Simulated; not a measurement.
# NaCrO2 (R-3m): a series of runs

Aim: see how the results for NaCrO2 move with the level of theory and the settings. Levels: PBE+D3(BJ), PBE+D4. Tasks: relaxation of cell and atoms.

All numbers are computed with an electronic-structure code; they aren't measurements. Logs are shortened: lines on timing, memory, paths and dates and some standing lists are left out, and cuts for length are marked.

## 1. The structure

The structure is trigonal, space group R-3m (No. 166). The conventional cell has a = 2.998 Å, b = 2.998 Å, c = 16.326 Å, α = 90.00°, β = 90.00°, γ = 120.00°. Around Na (site symmetry -3m) lie 6 O at 2.38 Å. Around Cr (site symmetry -3m) lie 6 O at 2.04 Å. O (site symmetry 3m) is surrounded by 3 Cr at 2.04 Å.

The cell was built by a generator and isn't the measured one.

## 2. Relaxation of cell and atoms, PBE+D3(BJ), collinear spin, ferromagnetic start

Contents of input.yaml:

```yaml
crystal:
  lattice:
    - [1.49905873, 0.86548196, 5.44215524]
    - [-1.49905873, 0.86548196, 5.44215524]
    - [0.0, -1.73096393, 5.44215524]
  atoms:
    - { symbol: Na, position: [0.5, 0.5, 0.5] }
    - { symbol: Cr, position: [0.0, 0.0, 0.0], spin: 3.0 }
    - { symbol: O, position: [0.2667, 0.2667, 0.2667] }
    - { symbol: O, position: [0.7333, 0.7333, 0.7333] }
hamiltonian:
  xc: pbe
  pseudopotentials: { kind: paw }
  dispersion: d3bj
magnetization:
  spin_polarized: true
kpoints:
  mp_grid: { grid: [7, 7, 7] }
scf:
  occupations: { method: fermi_dirac, width: 0.05 }
output:
  forces: true
  stress: true
  eigenvalues: true
relax:
  f_tol: 0.01
  max_steps: 40
  cell: { stress_tol: 0.05 }
```

Potentials or basis: built-in PAW.

Launch:

```sh
dft run input.yaml --threads 2 --pin off --max-ram 5632MiB --backend cpu --events-out ev --progress --plain --runs-dir out
```

Standard output:

```text
Warning: RAYON_NUM_THREADS=2 ignored (pool sized by the plan → 2); use --threads N
basis.fft_grid_basis auto: the FFT boxes are laid along the combinations [[1, 0, -1], [0, 1, -1], [0, 0, 1]] of the cell's own vectors, 2.998, 2.998 and 5.711 Å long. The dense box has 24×24×40 points. Along the cell's own vectors, as sized, it would have 40×40×40, 2.78 times as many. Of the 12 symmetry operations that the crystal satisfies within crystal.symmetry.tolerance (time reversal apart; of a slab, those that keep its plane) the dense box along the cell's own vectors carries 12, and the one as laid loses 8 of those. basis.fft_grid_basis: typed keeps the cell's own vectors: state it where this run's energies or levels are differenced outside the engine with another run's, or held beside a run that keeps those vectors.
Engine: dft, aarch64-unknown-linux-gnu
Pseudopotentials: kind: paw
Pseudopotential: Na, paw, valence charge 9, recommended cutoff 420 eV (normal), Na.paw
Pseudopotential: Cr, paw, valence charge 14, recommended cutoff 420 eV (normal), Cr.paw
Pseudopotential: O, paw, valence charge 6, recommended cutoff 420 eV (normal), O.paw
Functional definition: PBE
  parameter kappa = 0.804
  parameter beta = 0.06672455060314922
  exchange = pbe_x(kappa = kappa, mu = beta*pi^2/3)
  correlation = pbe_c(beta = beta)
Crystal: 4 atoms, lattice volume = 42.364 Å³
Basis set: ecut = 420 eV, 799 PW (Γ), FFT grids on a1−a3, a2−a3, a3, exchange–correlation on 48×48×80 points (8 copies of the dense FFT grid, shifted against one another)
Bands: 23, of which v1, the nominal top of the filled ones, is band 18 counted from 1 (17 counted from 0)
Symmetry: 12 space group operations
Space group: R-3m (ITA 166), of the structure as read, at distance tolerance 3.5e-5 Å
Magnetic group: BNS 166.97 (UNI 1327), of the structure as read, at distance tolerance 3.5e-5 Å
k-points: 44 of 343
Non-local potential: Na, projectors of the file, l = 0: 3, l = 1: 2, l = 2: 1
Non-local potential: Cr, projectors of the file, l = 0: 3, l = 1: 2, l = 2: 3, l = 3: 1
Non-local potential: O, projectors of the file, l = 0: 2, l = 1: 2, l = 2: 1
PAW form: soft (Blöchl's): semilocal exchange-correlation on the pseudo side does not see the compensation charge
PAW one-centre angular grid: Na, 110 points (default); XC on 64 Gauss nodes
PAW one-centre angular grid: Cr, 590 points (default); XC on 64 Gauss nodes
PAW one-centre angular grid: O, 110 points (default); XC on 64 Gauss nodes
Initial density: superposition of atomic densities (chi_scale 0.1, normalization cell, long waves kept (reshape's long-wave potential 0.13 eV rms))
Starting moments: Σ|m| = 3 μB on 1 of 4 sites
Initial wavefunctions: pseudopotential atomic-orbital guess
Functional: x = pbe(κ = 0.804, μ = 0.2195149727645171), c = pbe(β = 0.06672455060314922)
SCF iter   1: F=—  HF=-6003.037420 eV  |F-HF|=—  |Δ(HF+E_count)|=         —  Δρ=5.20e-2 (↑5.20e-2 ↓4.38e-2)  dr2=1.88e0  dr2_m=3.46e-1  M=3.000 μB ∫|m|=3.031 μB  β_m=0.30  ethr=3.10e-3  ⟨swp⟩=4.9  Hψ=7521  notcnv=0
Mixer restart at iter 1: flushing history
preconditioner: auto → none  [insulator: Δε(μ)=0.654 eV  Ē_g=15.837 eV  σ=0.050 eV  W_gap=1.00  n_scr=16 (ndim 8)  ℏωp=28.5 eV  f_vac=0.000  D(μ)=0.01/eV (n_scr^D=0)  ε∞_Penn≈4.2]
SCF iter   2: F=—  HF=-6002.558112 eV  |F-HF|=—  |Δ(HF+E_count)|=   4.79e-1  Δρ=3.73e-2 (↑3.73e-2 ↓2.50e-2)  dr2=3.77e-1  dr2_m=2.17e-1  M=3.000 μB ∫|m|=3.044 μB  β_m=0.44  ethr=3.10e-3  ⟨swp⟩=2.1  Hψ=4218  notcnv=0  defer=57
SCF iter   3: F=—  HF=-6002.527284 eV  |F-HF|=—  |Δ(HF+E_count)|=   3.08e-2  Δρ=1.31e-2 (↑1.26e-2 ↓1.31e-2)  dr2=1.24e-1  dr2_m=3.21e-2  M=3.000 μB ∫|m|=3.045 μB  β_m=0.48  ethr=1.08e-3  ⟨swp⟩=2.0  Hψ=4008  notcnv=0  defer=57
SCF iter   4: F=—  HF=-6002.557133 eV  |F-HF|=—  |Δ(HF+E_count)|=         —  Δρ=9.53e-3 (↑9.53e-3 ↓5.59e-3)  dr2=5.31e-2  dr2_m=7.56e-3  M=3.000 μB ∫|m|=3.062 μB  β_m=0.48  ethr=3.54e-4  ⟨swp⟩=2.4  Hψ=3745  notcnv=0  defer=57
Mixer restart at iter 4: flushing history
SCF iter   5: F=—  HF=-6002.553683 eV  |F-HF|=—  |Δ(HF+E_count)|=   3.45e-3  Δρ=6.11e-3 (↑6.11e-3 ↓5.75e-3)  dr2=5.76e-2  dr2_m=7.97e-4  M=3.000 μB ∫|m|=3.051 μB  β_m=0.38  ethr=1.52e-4  ⟨swp⟩=2.0  Hψ=4105  notcnv=0  defer=59
SCF iter   6: F=—  HF=-6002.546809 eV  |F-HF|=—  |Δ(HF+E_count)|=   6.87e-3  Δρ=2.23e-3 (↑2.23e-3 ↓1.79e-3)  dr2=4.58e-4  dr2_m=1.24e-3  M=3.000 μB ∫|m|=3.056 μB  β_m=0.63  ethr=1.52e-4  ⟨swp⟩=2.2  Hψ=3259  notcnv=0  defer=69
SCF iter   7: F=—  HF=-6002.547695 eV  |F-HF|=—  |Δ(HF+E_count)|=   8.86e-4  Δρ=4.93e-4 (↑3.09e-4 ↓4.93e-4)  dr2=2.06e-4  dr2_m=1.11e-5  M=3.000 μB ∫|m|=3.053 μB  β_m=0.53  ethr=1.31e-6  ⟨swp⟩=2.0  Hψ=4008  notcnv=0  defer=69
SCF iter   8: F=—  HF=-6002.547639 eV  |F-HF|=—  |Δ(HF+E_count)|=   5.66e-5  Δρ=1.26e-4 (↑9.58e-5 ↓1.26e-4)  dr2=2.10e-6  dr2_m=4.45e-6  M=3.000 μB ∫|m|=3.053 μB  β_m=0.64  ethr=5.89e-7  ⟨swp⟩=2.0  Hψ=2723  notcnv=0  defer=69
SCF iter   9: F=—  HF=-6002.547644 eV  |F-HF|=—  |Δ(HF+E_count)|=   5.56e-6  Δρ=7.22e-5 (↑7.22e-5 ↓4.32e-5)  dr2=1.01e-6  dr2_m=1.15e-6  M=3.000 μB ∫|m|=3.052 μB  β_m=0.79  ethr=6.00e-9  ⟨swp⟩=2.1  Hψ=3230  notcnv=0  defer=69
SCF iter  10: F=—  HF=-6002.547645 eV  |F-HF|=—  |Δ(HF+E_count)|=   5.97e-7  Δρ=1.27e-5 (↑1.27e-5 ↓5.06e-6)  dr2=3.83e-8  dr2_m=2.65e-8  M=3.000 μB ∫|m|=3.052 μB  β_m=0.85  ethr=2.89e-9  ⟨swp⟩=2.4  Hψ=3185  notcnv=0  defer=69
SCF iter  11: F=-6002.547645 eV  HF=-6002.547645 eV  |F-HF|=2.15e-9  |Δ(HF+E_count)|=   3.79e-9  Δρ=1.49e-6 (↑1.14e-6 ↓1.49e-6)  dr2=2.28e-9  dr2_m=1.45e-10  M=3.000 μB ∫|m|=3.052 μB  ethr=1.09e-10  ⟨swp⟩=4.6  Hψ=7471  notcnv=0
SCF 1 converged in 11 iterations: F = -6002.547645 eV  dr2 = 2.28e-9
relax step   1: F+E_penalty+E_count = -6002.54764503 eV  Δ(F+E_penalty+E_count) = +0.000e0 eV  max|allowed force component| = 5.360e-1 eV/Å  Δτ_max = 0.0000 Å  P = -5.561 GPa  Ω = 42.364 Å³  (11 SCF iters, dr2 threshold 1.00e-7 eV, accepted)
[... 65 lines left out ...]
SCF iter   6: F=-6002.597780 eV  HF=-6002.597780 eV  |F-HF|=2.54e-8  |Δ(HF+E_count)|=   1.33e-7  Δρ=5.15e-6 (↑3.27e-6 ↓5.15e-6)  dr2=2.99e-8  dr2_m=9.86e-10  M=3.000 μB ∫|m|=3.043 μB  ethr=8.90e-11  ⟨swp⟩=1.5  Hψ=6049  notcnv=0
SCF 6 converged in 6 iterations: F = -6002.597780 eV  dr2 = 2.99e-8
relax step   6: F+E_penalty+E_count = -6002.59777957 eV  Δ(F+E_penalty+E_count) = -3.329e-4 eV  max|allowed force component| = 2.218e-4 eV/Å  Δτ_max = 0.0011 Å  P = +0.005 GPa  Ω = 40.865 Å³  energy of the carried Pulay correction = +2.714e-4 eV  (6 SCF iters, dr2 threshold 2.25e-7 eV, accepted)
iter 1 solved again at ethr=2.46e-8 eV; its pass at ethr=3.10e-3 eV (dr2=8.62e-6 eV) is discarded
SCF iter   1: F=—  HF=-6002.597568 eV  |F-HF|=—  |Δ(HF+E_count)|=         —  Δρ=6.92e-6 (↑6.91e-6 ↓6.92e-6)  dr2=1.46e-8  dr2_m=1.37e-9  M=3.000 μB ∫|m|=3.043 μB  β_m=0.65  ethr=2.46e-8  ⟨swp⟩=3.0  Hψ=13088  notcnv=0
preconditioner: auto → none  [insulator: Δε(μ)=1.419 eV  Ē_g=15.393 eV  σ=0.050 eV  W_gap=1.00  n_scr=16 (ndim 8)  ℏωp=29.0 eV  f_vac=0.049  D(μ)=0.00/eV (n_scr^D=0)  ε∞_Penn≈4.6]
SCF iter   2: F=—  HF=-6002.597569 eV  |F-HF|=—  |Δ(HF+E_count)|=   9.69e-7  Δρ=3.01e-6 (↑3.01e-6 ↓2.71e-6)  dr2=6.53e-9  dr2_m=1.01e-10  M=3.000 μB ∫|m|=3.043 μB  β_m=0.44  ethr=4.17e-11  ⟨swp⟩=2.0  Hψ=3506  notcnv=0
SCF iter   3: F=—  HF=-6002.597569 eV  |F-HF|=—  |Δ(HF+E_count)|=  6.88e-10  Δρ=1.71e-6 (↑1.59e-6 ↓1.71e-6)  dr2=7.23e-10  dr2_m=1.17e-10  M=3.000 μB ∫|m|=3.043 μB  β_m=0.56  ethr=1.87e-11  ⟨swp⟩=2.0  Hψ=2770  notcnv=0
SCF iter   4: F=—  HF=-6002.597569 eV  |F-HF|=—  |Δ(HF+E_count)|=   4.42e-9  Δρ=7.20e-7 (↑7.20e-7 ↓4.09e-7)  dr2=7.49e-11  dr2_m=5.89e-11  M=3.000 μB ∫|m|=3.043 μB  β_m=0.55  ethr=2.07e-12  ⟨swp⟩=2.1  Hψ=3534  notcnv=0
SCF iter   5: F=—  HF=-6002.597569 eV  |F-HF|=—  |Δ(HF+E_count)|=  4.95e-10  Δρ=2.69e-7 (↑1.48e-7 ↓2.69e-7)  dr2=6.13e-11  dr2_m=6.75e-12  M=3.000 μB ∫|m|=3.043 μB  β_m=0.71  ethr=1.00e-12  ⟨swp⟩=1.5  Hψ=2706  notcnv=0
SCF iter   6: F=—  HF=-6002.597569 eV  |F-HF|=—  |Δ(HF+E_count)|=  2.15e-10  Δρ=1.05e-7 (↑1.05e-7 ↓6.64e-8)  dr2=1.43e-11  dr2_m=1.11e-12  M=3.000 μB ∫|m|=3.043 μB  β_m=0.60  ethr=1.00e-12  ⟨swp⟩=2.0  Hψ=2620  notcnv=0
SCF iter   7: F=-6002.597569 eV  HF=-6002.597569 eV  |F-HF|=0.00e0  |Δ(HF+E_count)|=  9.09e-13  Δρ=2.06e-8 (↑2.06e-8 ↓1.92e-8)  dr2=2.27e-13  dr2_m=8.17e-14  M=3.000 μB ∫|m|=3.043 μB  ethr=1.00e-12  ⟨swp⟩=2.1  Hψ=5863  notcnv=0
SCF 7 converged in 7 iterations: F = -6002.597569 eV  dr2 = 2.27e-13
relax step   7: F+E_penalty+E_count = -6002.59756865 eV  Δ(F+E_penalty+E_count) = +2.109e-4 eV  max|allowed force component| = 1.981e-4 eV/Å  Δτ_max = 0.0000 Å  P = -0.003 GPa  Ω = 40.865 Å³  stress off target by 4.76e-3 GPa  SCF on the basis re-selected at this cell (its energy is not comparable with the rows above)  (7 SCF iters)
basis re-selected at this cell: Δ(F+E_penalty+E_count) = +2.109e-4 eV, ΔP = -0.008 GPa vs the last step (what re-selecting the basis moved, of the pressure what is left beyond the Pulay correction that the steps carried, after the strain that the cell walked since its last selection, with what the two solves' SCF thresholds leave and, on support functions, any second-order correction that the steps lacked; it is no measure of the basis error at this ecutwfc). This SCF's stress stands 4.76e-3 GPa from its target on what of the cell is left free (relax.cell.stress_tol is 5.00e-2 GPa) and its largest allowed force component is 1.98e-4 eV/Å (relax.f_tol is 1.00e-2 eV/Å): within both
SCF converged after 7 iterations
Magnetization: 3.0000 μB (19.0000 up, 16.0000 down)
Absolute magnetization: 3.0443 μB (∫|ρ↑−ρ↓|, with the PAW one-centre terms)
Spin contamination: 0.0181 ħ² per cell (⟨S²⟩ above its minimum at these occupations)
Per-site moments (μB) at R_I (Å): [(0.00016273131039697573, 0.9690347192065862), (2.4274014662112706, 0.8323334808462483), (0.024684835691853303, 0.8323334808462484), (0.02468483569185358, 0.8323334808462483)]
Free energy (F): -6002.597569 eV
Harris-Foulkes:  -6002.597569 eV  (|F-HF|=0.00e0)
Internal energy: -6002.597569 eV  (E = F + TS)
E sigma→0 (E₀):  -6002.597569 eV
Entropy (-TS):   -0.000000 eV (-0.000 meV/atom)
Fermi energy:    11.341428 eV
--- Per-component energies (eV) ---
  E_band       = -400.430434
  E_kinetic    = 814.232384
  E_local      = -3323.117323  (includes V_loc(G=0)·N_el)
  E_nonlocal   = 292.737619
  E_hartree    = 1291.774434
  E_xc         = -326.815501
  E_vxc        = -417.313018  (∫ρ·V_xc dr)
  E_paw        = -1775.316398  (= ΣΔE_a)
  E_vpaw       = -350.524131  (= ΣTr[D̂ρ^β])
  E_aug_tail   = 0.005169  (compensation charges beyond the density's cutoff)
  E_ewald      = -2975.149048
  E_disp       = -0.948904  (pairwise vdW)
  E_smearing   = -0.000000  (= −TS)
  E_closure    = 0.000000  (closes the sum)
  Σ components = -6002.597569   (vs F -6002.597569, Δ=0.00e0)
--- Forces (eV/Å), atoms counted from 1 ---
  atom   1  Na    -0.00000000     0.00000000    -0.00000000
  atom   2  Cr    -0.00000000     0.00000000     0.00000000
  atom   3  O     -0.00000000     0.00000000    -0.00019814
  atom   4  O      0.00000000    -0.00000000     0.00019814
  max |Σ_I F_I| component: 4.63e-18 eV/Å
--- Stress (GPa, compression-positive) ---
       -0.001542       0.000000      -0.000000
        0.000000      -0.001542       0.000000
       -0.000000       0.000000      -0.004759
  P = ⅓ Tr σ = -0.0026 GPa (-0.026 kbar)
--- Band table (eV; the first three rows and the last of 88) ---
  k-point 0 ↑: bands = ["-62.2644", "-40.8040", "-33.6263", "-33.5427", "-33.5427", "-12.7924", "-12.6439", "-12.6439", "-8.9674", "-7.4302", "3.8654", "5.3825", "5.3825", "7.9124", "8.1981", "8.1981", "9.4311", "9.4311", "10.4107", "13.3100", "13.3100", "13.7802", "17.6662"]
  k-point 1 ↑: bands = ["-62.2610", "-40.7994", "-33.6206", "-33.5743", "-33.5497", "-12.7726", "-12.6990", "-12.6537", "-8.7547", "-7.4736", "4.1798", "5.1209", "5.5199", "7.0478", "7.6977", "8.0660", "9.6525", "9.8509", "10.4743", "12.8366", "13.2446", "14.6887", "18.4790"]
  k-point 2 ↑: bands = ["-62.2534", "-40.7890", "-33.6449", "-33.6074", "-33.5655", "-12.8180", "-12.7258", "-12.6759", "-8.2656", "-7.5586", "4.5593", "5.0918", "5.5327", "5.7764", "7.1447", "7.8070", "9.6697", "10.1870", "10.5289", "12.5162", "13.2132", "16.4789", "19.2818"]
  k-point 43 ↓: bands = ["-59.2870", "-40.8002", "-30.6892", "-30.6600", "-30.6503", "-12.7926", "-12.6977", "-12.6543", "-8.4694", "-7.5937", "5.2737", "5.3801", "6.0359", "7.3674", "7.4657", "7.8942", "12.5115", "12.8600", "13.3577", "13.9616", "14.5864", "16.5355", "17.9404"]
--- Relaxed structure (5 steps of the walk, 5 accepted, 2 SCFs on fresh bases) ---
  F+E_penalty+E_count = -6002.59756865 eV   max|allowed force component| = 1.981e-4 eV/Å   (the final SCF, on the basis selected at the relaxed cell)
  cell:  # Å, volume = 40.8650 Å³
    - [1.498018924820736, 0.8648816278864878, 5.256853529405556]
    - [-1.498018924820736, 0.8648816278864878, 5.256853529405556]
    - [8.07279450549057e-34, -1.7297632606027298, 5.256853528610944]
  atoms:
    - { symbol: Na, position: [0.5000000000000001, 0.5000000000000001, 0.5] }
    - { symbol: Cr, position: [4.1320139338014307e-29, 4.1319894430734914e-29, -8.264006916992731e-29] }
    - { symbol: O, position: [0.26745637355957647, 0.26745637355957647, 0.26745637355957647] }
    - { symbol: O, position: [0.7325436264404235, 0.7325436264404235, 0.7325436264404234] }
```

Run time: 17 s. Hardware: 2 threads of Arm Neoverse V2, shared host; peak memory 0.38 GiB.

Results:

* Free energy: -6002.5976 eV
* Relaxed volume: 10.22 Å³/atom
* Relaxed cell: a = 5.534 Å, b = 5.534 Å, c = 5.534 Å, α = 31.41°, β = 31.41°, γ = 31.41°
* Space group after relaxing (to 0.05 Å): R-3m (No. 166)
* Energy gained by relaxing: 12.5 meV/atom
* Ionic steps: 7
* Pressure after relaxing: 0.0 GPa
* Band gap on the k mesh: 1.42 eV, indirect (least direct gap 1.62 eV)
* Net moment: 3.00 μB per cell
* Absolute moment: 3.04 μB per cell
* Site moments: Na +0.00; Cr +2.43; O +0.02 μB

Step by step:
```csv
step,energy change (eV),largest force (eV/Å),volume (Å³)
1,0.0000,0.5360,42.36
2,-0.0448,0.1001,41.62
3,-0.0536,0.0297,40.97
4,-0.0539,0.0033,40.93
5,-0.0498,0.0044,40.93
6,-0.0501,0.0002,40.86
7,-0.0499,0.0002,40.86
```

Final structure:
```cif
data_structure
_symmetry_space_group_name_H-M 'P 1'
_symmetry_Int_Tables_number 1
_cell_length_a 5.5341
_cell_length_b 5.5341
_cell_length_c 5.5341
_cell_angle_alpha 31.410
_cell_angle_beta 31.410
_cell_angle_gamma 31.410
_cell_volume 40.86
loop_
_atom_site_label
_atom_site_type_symbol
_atom_site_fract_x
_atom_site_fract_y
_atom_site_fract_z
_atom_site_occupancy
Na1 Na 0.50000 0.50000 0.50000 1
Cr1 Cr 0.00000 0.00000 0.00000 1
O1 O 0.26746 0.26746 0.26746 1
O2 O 0.73254 0.73254 0.73254 1
```

Caveat: odd divisions of the mesh miss points on the zone boundary, where band edges often lie, so the gap on the mesh can be too wide; the plane-wave basis is chosen anew once the cell has moved, so the energies of steps on either side of that aren't comparable; the pressure holds a Pulay correction of +0.6 GPa for the finite cutoff; a cell with one magnetic atom can't hold antiferromagnetic order, which such compounds often take. Expect the measured gap to be larger: semilocal functionals such as PBE lack the derivative discontinuity.

## 3. Relaxation of cell and atoms, PBE+D4, collinear spin, ferromagnetic start

input.yaml: that of step 2 with these lines changed.

```diff
@@ -13,3 +13,3 @@
   pseudopotentials: { kind: paw }
-  dispersion: d3bj
+  dispersion: d4
 magnetization:
```

Potentials or basis: built-in PAW.

Launch:

```sh
dft run input.yaml --threads 2 --pin off --max-ram 5632MiB --backend cpu --events-out ev --progress --plain --runs-dir out
```

Wall time 18 s (2 threads of Arm Neoverse V2, shared host); peak memory 0.38 GiB.

Results (log left out):

```yaml
Free_energy: -6002.3260 eV
Relaxed_volume: 10.31 Å³/atom
Relaxed_cell: a = 5.557 Å, b = 5.557 Å, c = 5.557 Å, α = 31.35°, β = 31.35°, γ = 31.35°
Space_group_after_relaxing_to_0.05_Å: R-3m (No. 166)
Energy_gained_by_relaxing: 10.0 meV/atom
Ionic_steps: 7
Pressure_after_relaxing: 0.0 GPa
Band_gap_on_the_k_mesh: 1.44 eV, indirect (least direct gap 1.65 eV)
Net_moment: 3.00 μB per cell
Absolute_moment: 3.05 μB per cell
Site_moments: Na +0.00; Cr +2.43; O +0.02 μB
```

Step by step:
| step | energy change (eV) | largest force (eV/Å) | volume (Å³) |
| --- | --- | --- | --- |
| 1 | 0.0000 | 0.5333 | 42.36 |
| 2 | -0.0364 | 0.0952 | 41.83 |
| 3 | -0.0430 | 0.0219 | 41.35 |
| 4 | -0.0433 | 0.0061 | 41.29 |
| 5 | -0.0400 | 0.0069 | 41.29 |
| 6 | -0.0403 | 0.0001 | 41.22 |
| 7 | -0.0402 | 0.0001 | 41.22 |

Final structure:
```
CELL_PARAMETERS angstrom
1.50131 0.86678 5.27969
-1.50131 0.86678 5.27969
0.00000 -1.73357 5.27969
ATOMIC_POSITIONS crystal
Na 0.50000 0.50000 0.50000
Cr 0.00000 0.00000 0.00000
O 0.26770 0.26770 0.26770
O 0.73230 0.73230 0.73230
```

Levels at points of the mesh, in eV from the valence-band top:
Spin up:
| k point | band 15 | band 16 | band 17 | band 18 | band 19 | band 20 | band 21 | band 22 | band 23 |
| --- | --- | --- | --- | --- | --- | --- | --- | --- | --- |
| (0.00, 0.00, 0.00) | -2.38 | -2.38 | -1.16 | -1.16 | -0.19 | 2.70 | 2.70 | 3.11 | 7.03 |
Spin down:
```csv
k point,band 13,band 14,band 15,band 16,band 17,band 18,band 19,band 20
"(0.00, 0.00, 0.00)",-4.65,-2.60,-2.35,-2.35,1.95,1.95,2.74,3.46
```

Caveat: odd divisions of the mesh miss points on the zone boundary, where band edges often lie, so the gap on the mesh can be too wide; the plane-wave basis is chosen anew once the cell has moved, so the energies of steps on either side of that aren't comparable; the pressure holds a Pulay correction of +0.6 GPa for the finite cutoff; a cell with one magnetic atom can't hold antiferromagnetic order, which such compounds often take. A k mesh can miss the band edges.
